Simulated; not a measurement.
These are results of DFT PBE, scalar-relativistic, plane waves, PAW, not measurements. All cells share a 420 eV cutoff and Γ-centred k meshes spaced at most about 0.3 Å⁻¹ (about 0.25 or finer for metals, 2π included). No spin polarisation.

Each guess is relaxed in cell and atoms at zero pressure, on a coarse mesh first where it starts far from rest and then on a converged one. The steps can't lower the symmetry of the start, but it can rise. Energies are static (0 K, no zero-point motion).

Two unrelaxed guesses for Ag3SnSe:

A.

```
Ag Sn Se
1.0
     5.14016    0.00000    0.00000
    -2.57008    4.45151    0.00000
     0.00000    0.00000    6.19692
Ag Sn Se
3 1 1
Direct
  0.50000 0.00000 0.50000
  0.00000 0.50000 0.50000
  0.50000 0.50000 0.50000
  0.00000 0.00000 0.00000
  0.00000 0.00000 0.50000
```

B.

```
Ag Sn Se
1.0
     4.93813    0.00000    0.00000
     0.00000    4.93813    0.00000
     0.00000    0.00000    4.93813
Ag Sn Se
3 1 1
Direct
  0.50000 0.00000 0.00000
  0.00000 0.50000 0.00000
  0.00000 0.00000 0.50000
  0.50000 0.50000 0.50000
  0.00000 0.00000 0.00000
```

Problem. Which guess leads to the lower structure, and by how much?

Solution. B ends lower, by 79 meV/atom. A: P6/mmm at 28.4 Å³/atom → P6/mmm at 31.4 Å³/atom; B: Pm-3m at 24.1 Å³/atom → Pm-3m (antiperovskite type) at 26.2 Å³/atom. Counting Ag or Sn atoms around Se (for each partner element, those within 1.25 times its shortest distance or 1.15 times the sum of covalent radii, where it is the nearest in units of that sum or under 1.3), the end of A has Se 8 and the end of B has Se 6. End of A. Conventional cell: a = 5.604 Å, c = 5.771 Å. Ag is surrounded by 4 Ag at 2.80 Å and 2 Se at 2.80 Å; around Sn lie 2 Se at 2.89 Å and 12 Ag at 4.02 Å; around Se lie 6 Ag at 2.80 Å and 2 Sn at 2.89 Å. End of B. Conventional cell: a = 5.077 Å. Around Ag lie 2 Se at 2.54 Å, 4 Sn at 3.59 Å and 8 Ag at 3.59 Å; around Sn lie 12 Ag at 3.59 Å; Se has 6 Ag at 2.54 Å.

Ends held by symmetry can be saddle points. Neither end is the lowest form computed: that has space group P4mm (No. 99) and lies 299 meV/atom below the better end. Even the lowest of the cells shown lies +0.38 eV/atom against the elements. A magnetic state wasn't ruled out in cells without spin, among them Pm-3m, P6/mmm. Some candidate types were left out of the draw beforehand, so a known form may be missing.
